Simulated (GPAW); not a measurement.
**PtS in GPAW: convergence with convergence criteria**

Input of the first run (convergence criteria density=0.001 energy=0.01 eigenstates=0.0001); the others differ in this setting and in those tied to it:

Contents of run.py:

```python
from ase import Atoms
from ase.dft.bandgap import bandgap
from ase.io import write
from ase.units import GPa
from gpaw import GPAW, PW

atoms = Atoms(['Pt', 'S'],
              cell=[[0.0, 2.89540833, 2.89540833],
                    [2.89540833, 0.0, 2.89540833],
                    [2.89540833, 2.89540833, 0.0]],
              scaled_positions=[[0.0, 0.0, 0.0],
                                [0.25, 0.25, 0.25]],
              pbc=True)

calc = GPAW(mode=PW(600),
            xc='PBE',
            kpts={'size': (8, 8, 8), 'gamma': True},
            occupations={'name': 'fermi-dirac', 'width': 0.05},
            nbands=22,
            convergence={'density': 0.001, 'energy': 0.01, 'eigenstates': 0.0001},
            maxiter=100,
            txt='gpaw.txt')
atoms.calc = calc
energy = atoms.get_potential_energy()
forces = atoms.get_forces()
stress = atoms.get_stress()
calc.write('gs.gpw')
write('result.traj', atoms)
print(f'Energy: {energy:.6f} eV')
print('Forces (eV/A):')
print(forces.round(4))
print('Stress (GPa):', (stress / GPa).round(3))
print('Fermi level:', round(calc.get_fermi_level(), 4), 'eV')
print(f'Gap: {bandgap(calc)[0]:.4f} eV, direct: {bandgap(calc, direct=True)[0]:.4f} eV')
```

Potentials or basis: GPAW PAW data sets (gpaw-data 1.2.1), pw.

Command:

```console
$ OMP_NUM_THREADS=1 python run.py
```

The cell comes from a database or a generator and needn't be the stable form of this composition.

Hardware: 1 thread of Arm Neoverse V2, with other jobs on the host.

```csv
convergence criteria,"energy less the tightest run, at zero smearing (meV/atom)",pressure (GPa),SCF cycles,CPU time (s),peak memory (GiB)
density=0.001 energy=0.01 eigenstates=0.0001,0.00,-13.37,7,14,0.16
default,0.00,-13.32,9,18,0.16
density=1e-05 energy=1e-05,0.00,-13.32,9,18,0.16
density=1e-05 forces=0.0001,0.00,-13.31,10,19,0.16
density=1e-06 energy=1e-06 eigenstates=1e-10,0.00,-13.31,11,21,0.16
```

Against the tightest run, the energy stays within 1 meV/atom from density=0.001 energy=0.01 eigenstates=0.0001 on; the pressure stays within 0.1 GPa from density=0.001 energy=0.01 eigenstates=0.0001 on. The tightest run that finished is the yardstick and may itself not be fully converged.

Spin-orbit coupling is left out, which matters for the levels of Pt.
